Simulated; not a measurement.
**BeZnO2 (ordering on wurtzite) by several functionals**

All numbers come from an electronic-structure code. Note: simulated data, non-magnetic, for a generated structure that need not be the stable one.

The cell is an ordered 4-atom cell of BeZnO2 on the wurtzite lattice (P3m1); cell and atoms were relaxed with r2SCAN. It is trigonal, P3m1 (No. 156); conventional cell a = 2.933 Å, c = 4.954 Å, 9.23 Å³ an atom. Around Be lie 4 O at 1.58–1.77 Å; around Zn lie 4 O at 1.92–1.94 Å; around O lie 1 Be at 1.58 Å and 3 Zn at 1.92 Å; around O lie 3 Be at 1.77 Å and 1 Zn at 1.94 Å.

```cif
data_structure
_symmetry_space_group_name_H-M 'P3m1'
_symmetry_Int_Tables_number 156
_cell_length_a 2.9329
_cell_length_b 2.9329
_cell_length_c 4.9539
_cell_angle_alpha 90.000
_cell_angle_beta 90.000
_cell_angle_gamma 120.000
_cell_volume 36.90
loop_
_atom_site_label
_atom_site_type_symbol
_atom_site_symmetry_multiplicity
_atom_site_Wyckoff_symbol
_atom_site_fract_x
_atom_site_fract_y
_atom_site_fract_z
_atom_site_occupancy
Be1 Be 1 b 0.33333 0.66667 0.00886 1
Zn1 Zn 1 c 0.66667 0.33333 0.51026 1
O1 O 1 b 0.33333 0.66667 0.32857 1
O2 O 1 c 0.66667 0.33333 0.90230 1
```

Relaxed lattice by functional, symmetry kept:
```csv
functional,k mesh,a (Å),c (Å),volume (Å³/atom)
PBE,12×12×6,2.966,5.004,9.53
r2SCAN,12×12×6,2.933,4.954,9.23
```

Gaps on the r2SCAN cell, each the least over its mesh and the special points:
```
 level   k mesh  gap (eV)    kind  edges  least direct gap (eV)       rough cost
   PBE  12×12×6      2.30  direct      Γ                   2.30  11 core-seconds
r2SCAN  12×12×6      2.81  direct      Γ                   2.81  21 core-seconds
 HSE06    9×9×4      4.06  direct      Γ                   4.06   4 core-minutes
  PBE0    9×9×4      4.79  direct      Γ                   4.79   4 core-minutes
```
PBE: smearing of 0.02 eV; the others have fixed occupations.
Wave cutoffs: 420 eV, 500 eV (r2SCAN).
Costs come from shared machines and give only the order; PBE's includes the band path. The runs had 2 threads of Arm Neoverse V1 (shared host).

With HSE06 the gap is 4.06 eV and direct, at Γ.

r2SCAN covers 29 % of the step from PBE to HSE06, while HSE06 needs about 11 times r2SCAN's cost (on a coarser mesh). All these functionals give a gap of the same kind, direct.

r2SCAN (ground state on 9×9×4): ε∞: 3.50 along x and y, 3.68 along z. Born charges, averaged over directions: Be +1.97, Zn +1.94, O -1.99 to -1.92 e.

The meshes of the hybrids are coarse, so their gaps aren't converged to the digits shown.
